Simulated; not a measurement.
input.yaml

```yaml
crystal:
  lattice:
    - [-2.8655101547, 2.8646315964, 1.2239532447]
    - [2.8646315964, -2.8655101547, 1.2239532447]
    - [1.5250957178, 1.5250957178, -1.2255623259]
  atoms:
    - { symbol: Fe, position: [0.9999828185, 1.71815e-05, 1.0] }
    - { symbol: Fe, position: [0.7500171815, 0.2499828185, 0.5] }
hamiltonian:
  xc: rpbe
  pseudopotentials:
    kind: paw
    paw:
      Fe: "pseudopotentials/Fe.paw"
basis:
  ecutwfc: 420
  fft_grid_basis: typed
kpoints:
  mp_grid: { grid: [17, 17, 16], shift: [0, 0, 0] }
magnetization:
  spin_polarized: false
scf:
  occupations: { method: fermi_dirac, width: 0.1 }
  lower_state_search: "off"
output:
  stress: true
```

Terminal output

```
Engine: dft, x86_64-unknown-linux-gnu
Pseudopotentials: kind: paw
Pseudopotential: Fe, paw, valence charge 16, recommended cutoff 420 eV (normal) 
Functional definition: RPBE
  parameter kappa = 0.804
  parameter beta = 0.06672455060314922
  exchange = rpbe_x(kappa = kappa, mu = beta*pi^2/3)
  correlation = pbe_c(beta = beta)
Crystal: 2 atoms, lattice volume = 21.386 Å³
Basis set: ecut = 420 eV, 403 PW (Γ)
Bands: 20, of which v1, the nominal top of the filled ones, is band 16 counted from 1 (15 counted from 0)
Symmetry: 4 space group operations
Space group: C2/c (ITA 15), of the structure as read, at distance tolerance 2.8e-5 Å
k-points: 1233 of 4624
Non-local potential: Fe, projectors of the file, l = 0: 3, l = 1: 2, l = 2: 3, l = 3: 1
PAW form: soft (Blöchl's): semilocal exchange-correlation on the pseudo side does not see the compensation charge
PAW frozen core: Fe, regenerated for the run's functional, and the local potential with it (the file was generated under x = pbe(κ = 0.804, μ = 0.2195149727645171), c = pbe(β = 0.06672455060314922))
PAW one-centre angular grid: Fe, 590 points (default); XC on 64 Gauss nodes
Initial density: superposition of atomic densities (neutral atoms: chi_scale 0, normalization atom), corrected by the library's trained network
Initial wavefunctions: pseudopotential atomic-orbital guess
Functional: x = rpbe, c = pbe(β = 0.06672455060314922)
SCF iter   1: F=—  HF=-8969.854477 eV  |F-HF|=—  |Δ(HF+E_count)|=         —  Δρ=8.61e-3  dr2=5.59e-3  ethr=1.77e-3  ⟨swp⟩=3.7  Hψ=91482  notcnv=0
SCF iter   2: F=—  HF=-8969.854142 eV  |F-HF|=—  |Δ(HF+E_count)|=   3.35e-4  Δρ=3.98e-3  dr2=1.06e-3  ethr=1.75e-5  ⟨swp⟩=2.0  Hψ=51979  notcnv=0
SCF iter   3: F=—  HF=-8969.854195 eV  |F-HF|=—  |Δ(HF+E_count)|=   5.23e-5  Δρ=5.82e-4  dr2=1.82e-5  ethr=3.32e-6  ⟨swp⟩=2.2  Hψ=34522  notcnv=0
SCF iter   4: F=—  HF=-8969.854204 eV  |F-HF|=—  |Δ(HF+E_count)|=   9.00e-6  Δρ=1.42e-4  dr2=1.05e-6  ethr=5.69e-8  ⟨swp⟩=2.0  Hψ=35683  notcnv=0
SCF iter   5: F=—  HF=-8969.854204 eV  |F-HF|=—  |Δ(HF+E_count)|=   1.09e-7  Δρ=4.36e-5  dr2=1.81e-7  ethr=3.29e-9  ⟨swp⟩=2.3  Hψ=43355  notcnv=0
SCF iter   6: F=-8969.854204 eV  HF=-8969.854204 eV  |F-HF|=9.65e-9  |Δ(HF+E_count)|=   7.92e-8  Δρ=1.27e-5  dr2=9.17e-9  ethr=3.13e-10  ⟨swp⟩=4.5  Hψ=92421  notcnv=0
SCF 1 converged in 6 iterations: F = -8969.854204 eV  dr2 = 9.17e-9
SCF converged after 6 iterations
Free energy (F): -8969.854204 eV
Harris-Foulkes:  -8969.854204 eV  (|F-HF|=9.65e-9)
Internal energy: -8969.721960 eV  (E = F + TS)
E sigma→0 (E₀):  -8969.788082 eV
Entropy (-TS):   -0.132243 eV (-66.122 meV/atom)
Fermi energy:    20.042664 eV
--- Per-component energies (eV) ---
  E_band       = -382.945079
  E_kinetic    = 707.465489
  E_local      = -3984.506006  (includes V_loc(G=0)·N_el)
  E_nonlocal   = 427.444594
  E_hartree    = 1681.793654
  E_xc         = -237.985467
  E_vxc        = -306.246270  (∫ρ·V_xc dr)
  E_paw        = -2737.675955  (= ΣΔE_a)
  E_vpaw       = -590.693470  (= ΣTr[D̂ρ^β])
  E_aug_tail   = 0.001832  (compensation charges beyond the density's cutoff)
  E_ewald      = -4826.163864
  E_core_change = -0.096238  (= ΣΔE_core)
  E_smearing   = -0.132243  (= −TS)
  E_closure    = 0.000000  (closes the sum)
  Σ components = -8969.854204   (vs F -8969.854204, Δ=0.00e0)
--- Stress (GPa, compression-positive) ---
       -0.164832      -0.188317       0.120891
       -0.188317      -0.164832       0.120891
        0.120891       0.120891       0.185287
  P = ⅓ Tr σ = -0.0481 GPa (-0.481 kbar)
```

Command:

```sh
dft run input.yaml --threads 2 --pin off --max-ram 5120MiB --backend cpu --events-out ev --progress --plain --runs-dir out
```

On 2 threads of Intel(R) Xeon(R) Platinum 8259CL CPU @ 2.50GHz (Skylake/Cascade Lake) (shared host) this took about 21 s of wall time and 40 s of CPU time.
